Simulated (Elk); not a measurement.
## Band table of a virtual crystal with nuclear charges 81.26

```
cell (Å)
  -2.0243 2.0243 2.0243
  2.0243 -2.0243 2.0243
  2.0243 2.0243 -2.0243
atom  nuclear charge  fractional position
  1  81.26  0.0000 0.0000 0.0000
```

The cell is a prototype at a set volume, not relaxed; it needn't be the stable phase.

Level of theory: DFT with PBE, scalar-relativistic, in Elk 11.2.3 (with local patches); a Γ-centred 13×13×13 k mesh, Fermi–Dirac smearing of 0.054 eV, R·Kmax = 7.5, lmax = 8, sphere radii Z=81.26 2.60 bohr, no spin polarisation. all-electron APW+lo with Dirac cores.

Fractional nuclear charges stand for the mean of neighbouring elements (virtual-crystal approximation).

Spin–orbit coupling is left out of the bands (the Dirac cores keep it), which matters for the heavy atoms. Elk's basis wasn't converged run by run.

Path points, in fractions of the reciprocal vectors: Γ (0.000, 0.000, 0.000), H (0.500, -0.500, 0.500), N (0.000, 0.000, 0.500), P (0.250, 0.250, 0.250). The distance column jumps between branches of the path. Levels in eV from the Fermi level; bands 1 to 11, counted from the lowest band of the run. The gap is zero.

```
# k(1/Å) point b1 b2 b3 b4 b5 b6 b7 b8 b9 b10 b11
0.000 Γ -12.82 -12.82 -12.82 -12.55 -12.55 -9.66 8.68 8.68 8.68 11.94 11.94
0.155 - -12.81 -12.81 -12.81 -12.56 -12.55 -9.57 7.83 8.32 8.32 11.20 11.76
0.310 - -12.79 -12.79 -12.78 -12.59 -12.55 -9.28 6.31 7.37 7.37 10.04 11.82
0.466 - -12.77 -12.77 -12.74 -12.62 -12.56 -8.79 4.82 6.18 6.18 8.97 12.28
0.621 - -12.72 -12.72 -12.68 -12.67 -12.58 -8.11 3.53 4.97 4.97 8.04 13.06
0.776 - -12.74 -12.68 -12.68 -12.63 -12.62 -7.27 2.47 3.84 3.84 7.28 14.06
0.931 - -12.79 -12.70 -12.61 -12.61 -12.56 -6.29 1.68 2.86 2.86 6.67 11.96
1.086 - -12.84 -12.77 -12.54 -12.54 -12.50 -5.24 1.14 2.05 2.05 6.20 9.68
1.242 - -12.88 -12.85 -12.49 -12.49 -12.45 -4.23 0.89 1.46 1.46 5.88 7.70
1.397 - -12.90 -12.89 -12.43 -12.43 -12.42 -3.48 0.89 1.09 1.09 5.69 6.22
1.552 H -12.91 -12.91 -12.41 -12.41 -12.41 -3.20 0.96 0.96 0.96 5.63 5.63
1.709 - -12.90 -12.89 -12.44 -12.44 -12.41 -3.46 0.63 1.09 1.31 5.84 6.09
1.865 - -12.87 -12.86 -12.52 -12.48 -12.41 -4.04 -0.09 1.46 2.11 6.51 7.24
2.022 - -12.84 -12.79 -12.63 -12.53 -12.42 -4.65 -0.88 2.04 3.01 7.67 8.75
2.179 - -12.81 -12.75 -12.71 -12.58 -12.41 -5.16 -1.58 2.79 3.90 9.26 10.49
2.336 - -12.84 -12.81 -12.63 -12.59 -12.40 -5.53 -2.13 3.61 4.79 10.32 11.39
2.493 - -12.90 -12.84 -12.58 -12.57 -12.39 -5.76 -2.47 4.34 5.68 9.16 10.28
2.649 N -12.92 -12.85 -12.57 -12.55 -12.39 -5.83 -2.59 4.66 6.19 8.49 9.83
2.806 - -12.91 -12.85 -12.58 -12.55 -12.41 -6.32 -1.90 4.80 6.28 8.55 9.88
2.963 - -12.90 -12.83 -12.59 -12.55 -12.47 -7.22 -0.41 5.20 6.56 8.75 10.04
3.120 - -12.89 -12.81 -12.59 -12.56 -12.55 -8.07 1.43 5.84 7.00 9.10 10.31
3.276 - -12.86 -12.80 -12.65 -12.59 -12.56 -8.77 3.46 6.65 7.55 9.61 10.68
3.433 - -12.84 -12.80 -12.74 -12.57 -12.55 -9.27 5.59 7.54 8.11 10.31 11.16
3.590 - -12.83 -12.82 -12.80 -12.56 -12.55 -9.56 7.61 8.34 8.53 11.22 11.66
3.747 Γ -12.82 -12.82 -12.82 -12.55 -12.55 -9.66 8.68 8.68 8.68 11.94 11.94
3.905 - -12.83 -12.83 -12.80 -12.56 -12.56 -9.56 7.58 8.42 8.42 11.41 11.41
4.063 - -12.82 -12.82 -12.73 -12.56 -12.56 -9.26 5.65 7.53 7.53 11.21 11.21
4.221 - -12.83 -12.83 -12.66 -12.57 -12.57 -8.75 3.72 6.23 6.23 11.68 11.68
4.379 - -12.85 -12.85 -12.59 -12.57 -12.57 -8.05 2.00 4.89 4.89 12.55 12.55
4.537 - -12.84 -12.84 -12.56 -12.56 -12.54 -7.19 0.58 3.63 3.63 13.68 13.68
4.695 - -12.82 -12.82 -12.56 -12.56 -12.54 -6.28 -0.40 2.48 2.48 14.98 14.98
4.854 - -12.79 -12.79 -12.59 -12.55 -12.55 -5.54 -0.75 1.49 1.49 16.32 16.32
5.012 - -12.74 -12.74 -12.67 -12.54 -12.54 -5.20 -0.23 0.67 0.67 17.37 17.40
5.091 P -12.71 -12.71 -12.71 -12.54 -12.54 -5.17 0.33 0.33 0.33 17.63 17.63
5.170 - -12.76 -12.69 -12.69 -12.54 -12.54 -5.18 0.03 0.03 1.03 17.18 17.23
5.328 - -12.85 -12.66 -12.66 -12.55 -12.55 -5.25 -0.40 -0.40 2.72 14.77 15.29
5.486 - -12.87 -12.65 -12.65 -12.53 -12.53 -5.25 -0.62 -0.62 4.59 12.31 13.27
5.644 - -12.85 -12.69 -12.69 -12.50 -12.50 -5.14 -0.63 -0.63 6.21 10.43 11.38
5.802 - -12.78 -12.74 -12.74 -12.47 -12.47 -4.89 -0.44 -0.44 6.01 9.66 9.66
5.960 - -12.80 -12.80 -12.66 -12.46 -12.46 -4.50 -0.09 -0.09 4.39 8.15 8.15
6.119 - -12.86 -12.86 -12.55 -12.44 -12.44 -3.99 0.35 0.35 2.75 6.88 6.88
6.277 - -12.89 -12.89 -12.45 -12.42 -12.42 -3.46 0.78 0.78 1.48 5.97 5.97
6.435 H -12.91 -12.91 -12.41 -12.41 -12.41 -3.20 0.96 0.96 0.96 5.63 5.63
7.779 P -12.71 -12.71 -12.71 -12.54 -12.54 -5.17 0.33 0.33 0.33 17.63 17.63
7.856 - -12.75 -12.72 -12.67 -12.54 -12.54 -5.19 -0.19 0.40 0.89 17.12 17.43
8.012 - -12.83 -12.74 -12.59 -12.55 -12.54 -5.34 -1.10 0.98 2.12 14.88 15.55
8.167 - -12.88 -12.79 -12.56 -12.55 -12.50 -5.55 -1.81 1.99 3.46 12.52 13.40
8.322 - -12.90 -12.82 -12.56 -12.55 -12.42 -5.72 -2.30 3.27 4.84 10.36 11.48
8.477 - -12.92 -12.85 -12.57 -12.55 -12.39 -5.82 -2.56 4.44 5.98 8.76 10.07
8.555 N -12.92 -12.85 -12.57 -12.55 -12.39 -5.83 -2.59 4.66 6.19 8.49 9.83
```

Cost: the Elk run behind this took 11 s of wall time on one thread of Intel Xeon 6975P-C (Granite Rapids). Command: `OMP_NUM_THREADS=1 elk`. The host was shared with other jobs.
